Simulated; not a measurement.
Trial structure of Hf2SnO6, not yet relaxed:

```
CELL_PARAMETERS angstrom
3.85710 0.00000 0.00000
-1.92855 3.34035 0.00000
0.00000 0.00000 9.44793
ATOMIC_POSITIONS crystal
Hf 0.33333 0.66667 0.33333
Hf 0.66667 0.33333 0.66667
Sn 0.00000 0.00000 0.00000
O 0.33333 0.66667 0.58333
O 0.66667 0.33333 0.91667
O 0.00000 0.00000 0.25000
O 0.33333 0.66667 0.08333
O 0.66667 0.33333 0.41667
O 0.00000 0.00000 0.75000
```

Computed with DFT PBE, scalar-relativistic, plane waves, PAW. Settings: cutoff 420 eV, Γ-centred mesh 6×6×2 on the computed 9-atom cell, Gaussian smearing of 0.10 eV; no spin polarisation.

Energies over the elements count from the elements' standard structures at the same level (O₂ as a molecule), with no fitted energy shifts. The references include grey tin.

**Question.** Estimate its pressure, forces and energy as it stands.

**Answer.** The pressure is -28.7 GPa (the mean over three directions, positive in compression), the largest force is 0.43 eV/Å, and the energy is −2.44 eV/atom against the elements. The shortest distance is 2.36 Å.

**Question.** Is it a good guess?

**Answer.** A rough one: relaxing gains about 0.26 eV/atom in 10 ionic steps and ends at −2.694 eV/atom on the finer mesh. The symmetry stays P-3m1 (No. 164). The volume per atom shrinks by 17.5 %, from 13.5 to 11.2 Å³. The shortest distance goes from 2.36 Å (Hf–O and Sn–O) to 2.20 Å (Hf–O). Conventional cell: a = 3.579 Å, c = 9.049 Å. Around Hf lie 8 O at 2.20–2.26 Å; Sn has 8 O at 2.21–2.28 Å; O on its first site has 4 Hf at 2.20–2.22 Å and 6 O at 2.53–2.56 Å; 2 more sites not described.

The last run used a 12×12×4 mesh (in the run's order of axes) for its 9-atom cell and Gaussian smearing of 0.02 eV. Spin–orbit coupling, which can matter for Hf, is left out. The relaxation can't lower the symmetry of the start, and the grade says only how near the guess is to its own end. Symmetry constrained the relaxation, so the result can be a saddle point.

Wall times with 9 atoms in the input, where recorded: PBE single point, 6.7 s; PBE cell relaxation (2 runs), 62 to 67 s each. They ran on one thread of Arm Neoverse V2. Launch command: `dft run input.yaml --threads 1 --pin off --max-ram 2560MiB --backend cpu --events-out ev --progress --plain --runs-dir out`. The times give a sense of scale, and aren't a controlled comparison. The hosts were shared with other jobs. The program was a development build.
